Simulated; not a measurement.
# ZrO2 (cubic fluorite): molecular dynamics, part 2 of 4

The task, for ZrO2 (cubic fluorite): 5 runs in a chain (molecular dynamics).

DFT PBE, scalar-relativistic, plane waves, PAW.

## (10) The trajectory

One step in 16; energies are changes from step 0; msd is the mean square displacement from the start, the centre of mass held:

| time (fs) | T (K) | potential energy change (meV/atom) | conserved energy change (meV/atom) | volume (Å³/atom) | pressure (GPa) | msd O (Å²) | msd Zr (Å²) |
| --- | --- | --- | --- | --- | --- | --- | --- |
| 0.0 | 2856 | 0.0 | 0.00 | 12.74 | -3.4 | 0.000 | 0.000 |
| 32.0 | 2674 | 81.3 | 0.10 | 12.82 | 1.1 | 0.311 | 0.042 |
| 64.0 | 2743 | 54.0 | 0.38 | 13.10 | -5.1 | 0.361 | 0.154 |
| 96.0 | 2242 | 96.4 | 0.33 | 13.25 | -2.5 | 0.275 | 0.309 |
| 128.0 | 2423 | 187.4 | -0.17 | 13.44 | -2.3 | 0.438 | 0.326 |
| 160.0 | 2664 | 106.0 | 0.26 | 13.57 | -9.4 | 0.388 | 0.368 |
| 192.0 | 2208 | 159.7 | -0.17 | 13.58 | -2.5 | 0.498 | 0.421 |
| 224.0 | 2880 | 138.7 | -0.17 | 13.70 | -1.2 | 0.477 | 0.355 |
| 256.0 | 2815 | 64.5 | 0.05 | 13.73 | -3.8 | 0.604 | 0.266 |
| 288.0 | 3262 | 67.6 | 0.05 | 13.64 | -5.3 | 0.544 | 0.250 |
| 320.0 | 3219 | 100.6 | -0.53 | 13.47 | -2.5 | 0.511 | 0.366 |
| 352.0 | 3068 | 164.5 | -0.63 | 13.27 | 0.7 | 0.882 | 0.373 |
| 384.0 | 2516 | 254.6 | -0.13 | 13.17 | 6.1 | 0.966 | 0.370 |
| 416.0 | 3529 | 124.0 | -0.57 | 13.27 | 3.9 | 0.755 | 0.373 |
| 448.0 | 2718 | 178.7 | 0.48 | 13.27 | -3.1 | 0.604 | 0.377 |
| 480.0 | 2882 | 150.5 | -0.20 | 13.11 | 4.0 | 0.638 | 0.364 |
| 512.0 | 3050 | 47.2 | -0.10 | 12.84 | -1.2 | 0.752 | 0.267 |
| 544.0 | 3035 | 88.6 | -0.31 | 12.42 | 9.9 | 0.817 | 0.191 |
| 576.0 | 3483 | 23.6 | -0.51 | 12.17 | 5.5 | 0.667 | 0.172 |
| 600.0 | 3030 | 11.8 | -0.56 | 12.11 | 8.0 | 0.697 | 0.274 |

time (fs), T (K) and a bar:
```
      0.0       2856 #############
     26.0       2928 ##############
     52.0       3011 ################
     78.0       2281 
    104.0       2983 ################
    130.0       2568 ######
    156.0       2921 ##############
    182.0       2626 ########
    208.0       2720 ##########
    234.0       3237 #####################
    260.0       2796 ############
    286.0       3370 ########################
    314.0       2891 ##############
    340.0       2430 ###
    366.0       3050 #################
    392.0       3102 ##################
    418.0       3624 ##############################
    444.0       2889 ##############
    470.0       2666 #########
    496.0       2640 ########
    522.0       3057 #################
    548.0       2974 ###############
    574.0       3421 #########################
    600.0       3030 #################
```

Pair distribution over the second half of the run:

| r (Å) | g O–O | g Zr–O | g Zr–Zr |
| --- | --- | --- | --- |
| 0.68 | 0.00 | 0.00 | 0.00 |
| 0.84 | 0.00 | 0.00 | 0.00 |
| 1.00 | 0.00 | 0.00 | 0.00 |
| 1.16 | 0.00 | 0.00 | 0.00 |
| 1.32 | 0.00 | 0.00 | 0.00 |
| 1.48 | 0.00 | 0.00 | 0.00 |
| 1.64 | 0.00 | 0.05 | 0.00 |
| 1.80 | 0.00 | 0.87 | 0.00 |
| 1.96 | 0.00 | 3.03 | 0.00 |
| 2.12 | 0.07 | 3.58 | 0.00 |
| 2.28 | 0.40 | 2.40 | 0.00 |
| 2.44 | 1.07 | 1.54 | 0.00 |
| 2.60 | 1.89 | 0.84 | 0.00 |
| 2.76 | 2.08 | 0.68 | 0.00 |
| 2.92 | 1.95 | 0.48 | 0.03 |
| 3.08 | 1.54 | 0.39 | 0.22 |

First peaks of g(r) (not always the tallest), and, where a minimum follows, the mean number of second-named atoms round a first-named one up to the next minimum:

| pair | peak (Å) | height | minimum (Å) | neighbours |
| --- | --- | --- | --- | --- |
| O–O | 2.68 | 2.1 | - | - |
| Zr–O | 2.04 | 3.7 | - | - |

## (11) Frames from the trajectory

Positions (Å) and forces (eV/Å):

```xyz
24
Lattice="0.000 5.454 5.454 5.454 0.000 5.454 5.454 5.454 0.000" Properties=species:S:1:pos:R:3:forces:R:3 pbc="T T T" time_fs=150.0 T=2950 dE=3.5473
Zr    0.186   -0.816   -0.674    0.627    2.417   -1.917
Zr    2.870    1.997   -0.201    0.907    1.964   -0.409
Zr    2.718   -0.170    2.130    1.493    1.020    1.235
Zr    6.031    2.030    2.057   -2.453    0.865    0.361
Zr    0.379    2.791    1.985    0.510   -0.537   -2.259
Zr    3.014    5.305    2.206    1.732   -1.616   -1.012
Zr    3.310    2.244    4.824    1.789    0.271   -0.536
Zr    5.784    5.129    4.581    1.098   -1.891    2.017
O     1.454    1.114    0.964    3.174   -2.059   -0.515
O     4.253    3.781    0.077   -0.424   -1.437    2.250
O     4.428    0.759    3.136    0.801   -0.359    2.214
O     7.017    4.116    3.293   -0.618   -0.058   -0.407
O     1.456    4.590    2.953   -1.454   -1.494    2.389
O     4.437    6.034    3.676   -2.511    1.399   -2.345
O     4.637    3.611    5.582    1.433    2.104    0.683
O     7.018    6.265    5.974    0.438    0.651    2.585
O     4.239    3.316    3.049   -0.170    0.683   -0.663
O     7.283    6.834    3.589   -0.709    0.060   -1.640
O     7.454    3.641    6.268   -0.767   -0.989   -0.136
O    10.253    6.850    6.214   -4.414   -2.345   -0.373
O     4.164    6.217    6.207   -0.260    1.237   -0.603
O     7.385    8.959    6.039   -1.461    0.724   -0.386
O     7.339    6.983    8.853    0.681   -0.409   -0.153
O     9.949    9.029    8.648    0.558   -0.203   -0.379
24
Lattice="0.000 5.465 5.465 5.465 0.000 5.465 5.465 5.465 0.000" Properties=species:S:1:pos:R:3:forces:R:3 pbc="T T T" time_fs=300.0 T=2764 dE=2.3713
Zr   -0.221   -0.456   -0.324   -1.392   -0.935    0.659
Zr    3.032    1.959   -0.558    0.287    0.765    0.277
Zr    2.878   -0.678    2.414   -1.300    0.780   -2.258
Zr    5.691    2.594    2.482   -1.355   -0.898   -2.388
Zr    0.215    2.181    1.833   -1.167   -1.049    1.531
Zr    2.097    5.134    2.131    0.501    1.476    0.633
Zr    2.324    2.087    4.972    2.428    1.326    1.282
Zr    4.887    4.652    4.677   -1.351    1.036    1.282
O     0.967    0.397    1.377   -3.761    0.825   -1.483
O     4.406    3.057    0.681    1.018    1.763   -0.647
O     4.106    0.567    3.420   -0.297   -0.286    1.569
O     6.419    4.294    3.488    0.970   -0.745   -0.135
O     0.873    4.322    3.792    1.879   -0.655   -1.719
O     3.891    5.847    3.430   -1.393    0.407    0.508
O     4.114    3.322    6.194    3.013    1.676    0.522
O     6.072    6.169    6.778    1.361   -1.267   -0.693
O     4.043    3.161    3.623   -0.831    0.097    0.110
O     6.374    6.974    3.771   -0.043    0.547   -0.362
O     7.308    3.174    6.527   -1.632    0.954    0.587
O     8.942    6.513    6.412   -0.525   -3.042   -1.082
O     2.980    5.904    6.068    3.331   -0.990   -0.529
O     7.174    8.735    6.413   -1.778    0.165    0.863
O     6.810    7.009    9.172    0.625   -0.847    1.034
O     9.050    8.866    8.980    1.411   -1.103    0.439
24
Lattice="0.000 5.419 5.419 5.419 0.000 5.419 5.419 5.419 0.000" Properties=species:S:1:pos:R:3:forces:R:3 pbc="T T T" time_fs=450.0 T=2761 dE=4.3349
Zr   -0.668   -0.537   -0.460    3.076   -3.819   -1.026
Zr    2.285    1.559   -0.657    3.342   -3.693   -2.625
Zr    3.034   -1.473    1.966   -0.467    1.347    0.549
Zr    4.887    2.107    2.552    0.873    0.110   -1.641
Zr    0.485    1.586    2.107   -4.864    3.218   -2.219
Zr    2.363    4.498    2.126    1.117    1.510    3.677
Zr    2.523    1.632    4.866   -3.519    3.201    0.936
Zr    5.577    4.541    4.983   -2.490    0.192   -1.374
O     1.191    0.316    0.757   -0.997   -1.874   -1.354
O     4.291    3.169    1.010   -0.142    0.572    1.331
O     3.565    0.424    3.591    0.691    1.509   -1.002
O     6.882    3.849    3.337   -2.392   -2.144    2.683
O     1.443    3.202    3.708    0.424   -0.145   -2.282
O     3.371    6.051    3.178   -0.290   -0.659    1.416
O     4.528    3.024    6.540    1.224    0.046   -1.286
O     6.608    5.577    6.229    0.505   -1.144   -0.454
O     3.810    3.324    3.873    2.722   -1.954   -0.595
O     6.244    6.201    3.644    1.319   -2.913    6.078
O     7.054    2.598    6.271    1.043    4.961    0.220
O     9.121    5.754    6.372    0.401    0.457   -2.741
O     3.798    5.767    5.988    0.419   -0.765    0.173
O     7.184    8.067    6.471    0.711    0.334    0.007
O     6.289    5.962    8.765   -1.408    1.393    1.644
O     9.567    8.760    9.180   -1.298    0.259   -0.118
24
Lattice="0.000 5.258 5.258 5.258 0.000 5.258 5.258 5.258 0.000" Properties=species:S:1:pos:R:3:forces:R:3 pbc="T T T" time_fs=600.0 T=3030 dE=0.2838
Zr   -0.401   -0.907   -0.469   -3.298    2.874    2.794
Zr    2.320    1.551   -0.627   -0.641   -0.519    1.203
Zr    2.222   -0.715    2.366    1.367    1.112   -2.081
Zr    5.237    1.679    2.072   -2.290    1.266   -0.992
Zr   -0.356    1.756    2.418   -0.988   -3.245   -0.825
Zr    2.113    4.117    2.508    1.437   -0.457   -0.480
Zr    2.426    1.640    5.052   -0.566   -2.031    0.150
Zr    5.007    3.813    5.217   -0.438    4.506    0.884
O     1.018   -0.382    0.667    2.091    2.674    0.330
O     4.117    3.479    1.308   -0.811   -0.454    0.327
O     3.447    1.055    3.411    0.508   -1.948   -0.319
O     5.773    2.730    3.984    1.044   -2.327   -2.616
O     0.414    2.974    3.761    2.758   -0.948   -0.278
O     3.315    5.642    3.276    0.770    1.486    0.514
O     3.970    3.283    6.781    0.983    1.578   -0.194
O     6.658    5.245    6.203   -1.798    0.611   -0.768
O     2.912    3.353    4.284    1.634    1.762   -0.235
O     6.210    5.399    3.529   -1.508    1.388    0.890
O     6.533    2.573    6.426   -0.551   -0.057    0.508
O     9.223    6.186    6.088    0.039   -0.463   -1.648
O     3.666    6.123    6.182   -0.038   -1.087   -1.658
O     6.895    8.056    6.688   -1.855   -2.959    0.311
O     5.945    5.608    8.596    1.746   -1.853    1.765
O     8.332    8.468    8.957    0.404   -0.909    2.417
```

## (12) Molecular dynamics

It takes the final geometry of step 7.

input.yaml reads:

```yaml
crystal:
  lattice:
    - [0.0, 5.2581290428, 5.2581290428]
    - [5.2581290428, 0.0, 5.2581290428]
    - [5.2581290428, 5.2581290428, 0.0]
  atoms:
    - { symbol: Zr, position: [-0.0926997088, 0.0034811731, -0.0797041721] }
    - { symbol: Zr, position: [-0.1327585164, 0.013478832, 0.4277475029] }
    - { symbol: Zr, position: [-0.0543551894, 0.5042658143, -0.0817020433] }
    - { symbol: Zr, position: [-0.1412677319, 0.5354135401, 0.4604938288] }
    - { symbol: Zr, position: [0.4307255237, 0.0290508895, -0.096787917] }
    - { symbol: Zr, position: [0.4291176623, 0.0478786755, 0.3539101107] }
    - { symbol: Zr, position: [0.4055683711, 0.5551760646, -0.0937256851] }
    - { symbol: Zr, position: [0.3825778235, 0.6095193573, 0.3426383218] }
    - { symbol: O, position: [-0.0697197545, 0.196522721, -0.0029526374] }
    - { symbol: O, position: [0.0637047224, 0.1850327109, 0.5979709019] }
    - { symbol: O, position: [0.09693875, 0.5518181605, 0.1037208325] }
    - { symbol: O, position: [0.0895006941, 0.6681247907, 0.4297478725] }
    - { symbol: O, position: [0.6011220359, 0.1142049091, -0.0355281792] }
    - { symbol: O, position: [0.5327806242, 0.0903076601, 0.5402179337] }
    - { symbol: O, position: [0.5794225284, 0.7101870321, 0.044916104] }
    - { symbol: O, position: [0.4554801069, 0.7241495056, 0.5419885701] }
    - { symbol: O, position: [0.4493496611, 0.3654602742, 0.1883542382] }
    - { symbol: O, position: [0.258528755, 0.4127144889, 0.7682487803] }
    - { symbol: O, position: [0.2344379244, 0.987587263, 0.2548486217] }
    - { symbol: O, position: [0.2901488926, 0.8676808965, 0.8862882457] }
    - { symbol: O, position: [0.8214551856, 0.3541667739, 0.3429868688] }
    - { symbol: O, position: [0.7463529794, 0.5256700869, 0.7856866244] }
    - { symbol: O, position: [0.7854141137, 0.849478615, 0.2812045732] }
    - { symbol: O, position: [0.8646024263, 0.838770565, 0.7458857933] }
scf:
  occupations: { method: gaussian, width: 0.05 }
output:
  forces: true
  stress: true
hamiltonian:
  xc: pbe
basis:
  ecutwfc: 440
kpoints:
  mp_grid: { grid: [2, 2, 2] }
md:
  timestep: 2.0
  n_steps: 300
  ensemble: npt_langevin
  temperature: 2980
  pressure: 0.0
  fix_cell: [shape]
  initial_velocities: maxwell_boltzmann
  seed: 3
```

Launch:

```bash
> dft run input.yaml --threads 8 --pin off --max-ram 10240MiB --backend cpu --events-out ev --progress --plain --runs-dir out
```

The program printed, cut to the lines that bear on the results:

```text
Warning: md: disabling space-group detection — thermal motion breaks the input geometry's symmetry, so no spatial operation reduces the k-mesh or symmetrises the density; time reversal is kept, so that k and −k are solved as one point where they differ and the mesh holds both, and exact [...]
Warning: RAYON_NUM_THREADS=8 ignored (pool sized by the plan → 8); use --threads N
[...]
Pseudopotentials: kind: paw
Pseudopotential: Zr, paw, valence charge 12, recommended cutoff 420 eV (normal), Zr.paw
Pseudopotential: O, paw, valence charge 6, recommended cutoff 420 eV (normal), O.paw
[...]
md step    47: t =    94.00 fs  T =  2594.6 K  F+E_penalty+E_count = -42581.19427350 eV  E_kin = 8.049144 eV  conserved = -42575.89268714 eV  P_inst = -8.9712 GPa  V = 319.7110 Å³  selection 2  (9 SCF iters)
[...]
md step    61: t =   122.00 fs  T =  2043.3 K  F+E_penalty+E_count = -42580.24713430 eV  E_kin = 6.338692 eV  conserved = -42575.88634185 eV  P_inst = 0.2626 GPa  V = 319.9066 Å³  selection 2  (8 SCF iters)
md step    63: t =   126.00 fs  T =  2035.9 K  F+E_penalty+E_count = -42579.94477014 eV  E_kin = 6.315869 eV  conserved = -42575.88328194 eV  P_inst = -0.5688 GPa  V = 319.9811 Å³  selection 2  (8 SCF iters)
```

## (13) The output, continued

The log, continued, cut to the lines that bear on the results:

```text
md step    65: t =   130.00 fs  T =  2443.4 K  F+E_penalty+E_count = -42580.46784455 eV  E_kin = 7.580014 eV  conserved = -42575.89975287 eV  P_inst = -2.2351 GPa  V = 319.9573 Å³  selection 2  (8 SCF iters)
[...]
md step    99: t =   198.00 fs  T =  2874.7 K  F+E_penalty+E_count = -42578.97550702 eV  E_kin = 8.918154 eV  conserved = -42575.90457500 eV  P_inst = 1.4974 GPa  V = 314.0009 Å³  selection 2  (8 SCF iters)
[...]
md step   199: t =   398.00 fs  T =  2435.2 K  F+E_penalty+E_count = -42581.07112550 eV  E_kin = 7.554561 eV  conserved = -42575.88851414 eV  P_inst = 3.7777 GPa  V = 306.6171 Å³  selection 2  (8 SCF iters)
md step   201: t =   402.00 fs  T =  2918.1 K  F+E_penalty+E_count = -42581.59551854 eV  E_kin = 9.052799 eV  conserved = -42575.89776640 eV  P_inst = 1.7675 GPa  V = 307.4645 Å³  selection 2  (8 SCF iters)
```

## (14) More of the same log

Output, continued, cut to the lines that bear on the results:

```text
md step   203: t =   406.00 fs  T =  3139.7 K  F+E_penalty+E_count = -42582.30907306 eV  E_kin = 9.740243 eV  conserved = -42575.91162969 eV  P_inst = -0.7359 GPa  V = 308.1617 Å³  selection 2  (8 SCF iters)
[...]
md step   227: t =   454.00 fs  T =  2387.4 K  F+E_penalty+E_count = -42580.38426103 eV  E_kin = 7.406302 eV  conserved = -42575.89948066 eV  P_inst = 4.0476 GPa  V = 313.7136 Å³  selection 2  (8 SCF iters)
[...]
  conserved energy: peak-to-peak 6.059e-2 eV (2.525e-3 eV/atom) at the most on one of 2 selections of grids, which stood over 510.0 fs
  cell: V = 304.6538 Å³ at the end; means of 301 rows, the approach among them: V = 309.6738 Å³, P_inst = 1.3108 GPa
  mean static stress (GPa): xx -3.2780  yy -1.6659  zz 0.0957  yz 0.7289  xz -0.6570  xy 0.1716
  the result is of one more SCF, on plane waves selected at the last cell: its energy does not rank with the rows'
```

Run time: 23 min. Hardware: 8 threads of Arm Neoverse N1, shared host; peak memory 2 GiB.

## (15) Frames and traces

The trajectory, every 16 steps (energies from step 0); msd is the mean square displacement from the start, the centre of mass held:

| time (fs) | T (K) | potential energy change (meV/atom) | conserved energy change (meV/atom) | volume (Å³/atom) | pressure (GPa) | msd O (Å²) | msd Zr (Å²) |
| --- | --- | --- | --- | --- | --- | --- | --- |
| 0.0 | 2856 | 0.0 | 0.00 | 12.11 | 7.8 | 0.000 | 0.000 |
| 32.0 | 2768 | 28.4 | 0.82 | 12.23 | 6.5 | 0.171 | 0.043 |
| 64.0 | 2778 | 39.3 | 0.63 | 12.74 | 5.7 | 0.310 | 0.136 |
| 96.0 | 2556 | 73.4 | 0.82 | 13.33 | -9.2 | 0.378 | 0.224 |
| 128.0 | 2254 | 132.4 | 0.93 | 13.33 | -1.3 | 0.710 | 0.274 |
| 160.0 | 2769 | 156.2 | 0.43 | 13.21 | -2.7 | 0.909 | 0.279 |
| 192.0 | 3082 | 200.5 | 0.50 | 13.10 | 3.2 | 0.651 | 0.252 |
| 224.0 | 3936 | 81.2 | 0.15 | 12.88 | -1.0 | 0.417 | 0.190 |
| 256.0 | 2936 | 131.7 | 0.97 | 12.72 | 2.5 | 0.562 | 0.195 |
| 288.0 | 2424 | 146.4 | 0.86 | 12.79 | -0.7 | 0.688 | 0.272 |
| 320.0 | 1854 | 172.1 | 1.78 | 12.75 | 6.8 | 0.833 | 0.245 |
| 352.0 | 2761 | 38.5 | 0.36 | 12.60 | 2.4 | 0.929 | 0.207 |
| 384.0 | 2576 | 43.7 | 0.73 | 12.70 | 2.4 | 0.826 | 0.204 |
| 416.0 | 2888 | 108.8 | 0.80 | 12.89 | 1.2 | 0.996 | 0.281 |
| 448.0 | 2357 | 148.1 | 0.75 | 13.06 | 4.4 | 1.377 | 0.380 |
| 480.0 | 2854 | 79.4 | 0.44 | 13.16 | 5.6 | 1.471 | 0.351 |
| 512.0 | 2121 | 87.4 | 1.26 | 13.27 | -5.2 | 1.541 | 0.263 |
| 544.0 | 2109 | 120.8 | 1.30 | 13.10 | -0.9 | 1.489 | 0.206 |
| 576.0 | 2347 | 184.2 | 1.41 | 12.89 | -1.9 | 1.400 | 0.190 |
| 600.0 | 3118 | 97.1 | -0.15 | 12.69 | 5.5 | 1.264 | 0.204 |

time (fs), T (K) and a bar:
```
      0.0       2856 ############
     26.0       2626 #########
     52.0       2617 #########
     78.0       2485 #######
    104.0       2627 #########
    130.0       2443 ######
    156.0       2688 ##########
    182.0       2703 ##########
    208.0       3406 ###################
    234.0       4176 ##############################
    260.0       2735 ##########
    286.0       2502 #######
    314.0       2590 ########
    340.0       3472 ####################
    366.0       2123 ##
    392.0       2495 #######
    418.0       2559 ########
    444.0       2081 #
    470.0       3261 #################
    496.0       2742 ##########
    522.0       2867 ############
    548.0       1989 
    574.0       2312 ####
    600.0       3118 ###############
```

Pair distribution over the second half of the run:

| r (Å) | g O–O | g Zr–O | g Zr–Zr |
| --- | --- | --- | --- |
| 0.68 | 0.00 | 0.00 | 0.00 |
| 0.84 | 0.00 | 0.00 | 0.00 |
| 1.00 | 0.00 | 0.00 | 0.00 |
| 1.16 | 0.00 | 0.00 | 0.00 |
| 1.32 | 0.00 | 0.00 | 0.00 |
| 1.48 | 0.00 | 0.00 | 0.00 |
| 1.64 | 0.00 | 0.04 | 0.00 |
| 1.80 | 0.00 | 0.84 | 0.00 |
| 1.96 | 0.01 | 3.00 | 0.00 |
| 2.12 | 0.05 | 3.56 | 0.00 |
| 2.28 | 0.29 | 2.57 | 0.00 |
| 2.44 | 1.07 | 1.41 | 0.00 |
| 2.60 | 2.00 | 0.87 | 0.00 |
| 2.76 | 2.22 | 0.52 | 0.00 |
| 2.92 | 1.79 | 0.43 | 0.05 |

First peaks of g(r) (not always the tallest), and, where a minimum follows, the mean number of second-named atoms round a first-named one up to the next minimum:

| pair | peak (Å) | height | minimum (Å) | neighbours |
| --- | --- | --- | --- | --- |
| O–O | 2.68 | 2.3 | - | - |
| Zr–O | 2.04 | 3.6 | - | - |

(Continued in part 3 of 4.)
